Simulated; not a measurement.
Theory: DFT PBE, scalar-relativistic, plane waves, PAW. Plane waves to 420 eV, an 8×8×4 mesh through Γ for the 8-atom cell and 0.02 eV Gaussian smearing; no spin polarisation.

Energies over the elements count from the elements' standard structures at the same level (O₂ as a molecule), with no fitted energy shifts. The references include grey tin.

Question: Suggest a trial structure for a tetragonal semiconductor with formula Sn3GeO4, with a gap near 0.8 eV, a formation energy near −1.20 eV/atom and about 18 Å³ per atom, in a cell of 8 atoms. Its symmetry should be P4mm (No. 99).

Answer: Sn3GeO4, space group P4mm (No. 99). Sn on its first site is surrounded by 4 O at 2.24 Å; Sn on its second site is surrounded by 4 O at 2.24 Å; Ge has 4 O at 2.14 Å; O on its first site is surrounded by 4 Sn at 2.24 Å and 4 O at 2.69 Å; 2 more sites not described.

```cif
data_structure
_symmetry_space_group_name_H-M 'P4mm'
_symmetry_Int_Tables_number 99
_cell_length_a 3.8106
_cell_length_b 3.8106
_cell_length_c 9.8979
_cell_angle_alpha 90.000
_cell_angle_beta 90.000
_cell_angle_gamma 90.000
_cell_volume 143.72
loop_
_atom_site_label
_atom_site_type_symbol
_atom_site_symmetry_multiplicity
_atom_site_Wyckoff_symbol
_atom_site_fract_x
_atom_site_fract_y
_atom_site_fract_z
_atom_site_occupancy
Sn1 Sn 1 b 0.50000 0.50000 0.12430 1
Sn2 Sn 1 b 0.50000 0.50000 0.60922 1
Sn3 Sn 1 a 0.00000 0.00000 0.88575 1
Ge1 Ge 1 a 0.00000 0.00000 0.39181 1
O1 O 2 c 0.00000 0.50000 0.00451 1
O2 O 2 c 0.00000 0.50000 0.48994 1
```

| Quantity | Value |
| --- | --- |
| Volume per atom | 18.0 Å³ |
| Density | 5.7 g/cm³ |
| Formation energy | −1.197 eV/atom |
| Gap on the 8×8×4 mesh of the 8-atom cell | 0.80 eV |

It was reached by relaxing an invented guess, and it needn't be the stable form of this composition. The answer needn't be unique; the calculation gave this one.

Weakly bound directions are ill-defined at this level, which has no dispersion term. Kohn–Sham gaps at this level usually fall short of measured ones. A later test with randomly moved atoms ended 3 meV/atom lower on a coarse mesh, in P1 at a loose tolerance, which is no clear verdict on its stability. Another cell of Sn3GeO4 relaxed alike, in Cm, lies 15 meV/atom lower, so this cell isn't the stable form at this level.

Wall-clock times with 8 atoms in the input, where recorded: PBE single point, 6.6 s; PBE cell relaxation (3 runs), 53 s to 9.8 min each. They ran on one thread of Arm Neoverse V2. Launch command: `dft run input.yaml --threads 1 --pin off --max-ram 2560MiB --backend cpu --events-out ev --progress --plain --runs-dir out`. This isn't a like-for-like benchmark. The hosts were shared, and the program was a development build.
